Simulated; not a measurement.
# LaTiO3 (perovskite structure)

The computed numbers are results of PBE, scalar-relativistic (collinear spin) in a plane-wave PAW code at 420 eV, 8×8×8 k-mesh, Gaussian smearing of 0.05 eV. The datasets are the program's generated set soft_2.

```cif
data_structure
_symmetry_space_group_name_H-M 'P 1'
_symmetry_Int_Tables_number 1
_cell_length_a 3.9536
_cell_length_b 3.9536
_cell_length_c 3.9536
_cell_angle_alpha 90.000
_cell_angle_beta 90.000
_cell_angle_gamma 90.000
_cell_volume 61.80
loop_
_atom_site_label
_atom_site_type_symbol
_atom_site_fract_x
_atom_site_fract_y
_atom_site_fract_z
_atom_site_occupancy
La1 La 0.00000 0.00000 0.00000 1
Ti1 Ti 0.50000 0.50000 0.50000 1
O1 O 0.00000 0.50000 0.50000 1
O2 O 0.50000 0.50000 0.00000 1
O3 O 0.50000 0.00000 0.50000 1
```

The start was a prototype's sites filled with these elements; the Crystallography Open Database holds the compound in this structure. The ideal cubic cell shuts out tilts of the octahedra, which such structures often take.

Magnetic state: non-magnetic, site spin moments none.

Cell and atoms are those of this level's equilibrium.

Path: Γ–X–M–Γ–R–X | R–M, with Γ = (0.000, 0.000, 0.000), X = (0.000, 0.500, 0.000), M = (0.500, 0.500, 0.000), R = (0.500, 0.500, 0.500) in reciprocal vectors of the calculation's cell.

Levels between -5 and 3 eV from the Fermi level at the path's named points (both spins alike):
```tsv
point	below E_F (eV)	above E_F (eV)
Γ	-3.81 -3.81 -3.81 -0.87 -0.87 -0.87 -0.24 -0.24	0.88 1.05 1.05 1.05 1.22 1.22 1.22 2.03 2.03 2.74
X	-4.27 -4.27 -0.68	0.61 0.76 0.76 0.86 1.08 1.08 1.21 1.45 1.45 2.04 2.06 2.22 2.50
M	-3.87	0.65 0.65 0.87 0.93 0.98 0.99 0.99 1.24 1.24 1.36 2.21
R	-3.83 -3.83 -3.83	0.70 0.70 0.70 0.98 1.18 1.18 1.18 1.57 1.57 1.57 2.05 2.05 2.05
```

Question: By these bands, is it a metal or an insulator, and if it has a gap, where are the band edges on this path?

Answer: A metal: bands cross the Fermi level.

The calculation's cell holds 41 valence electrons, an odd number. Without magnetic order each band takes two, so one stays part-filled and the crystal must be a metal. (Only strong correlation, outside this picture, could make a Mott insulator of it.)

Spin–orbit coupling, which matters for such heavy elements, is left out.

Cost: the run behind this (5 atoms in its input, 2 SCF iterations) took 16 s (wall time) on 4 threads of AMD EPYC 7R43 (Zen 3), with a peak memory of 0.57 GiB. Command: `dft run input.yaml --threads 4 --pin off --max-ram 8192MiB --backend cpu --events-out ev --progress --plain --runs-dir out`. The host was shared with other jobs. The program was a development build.
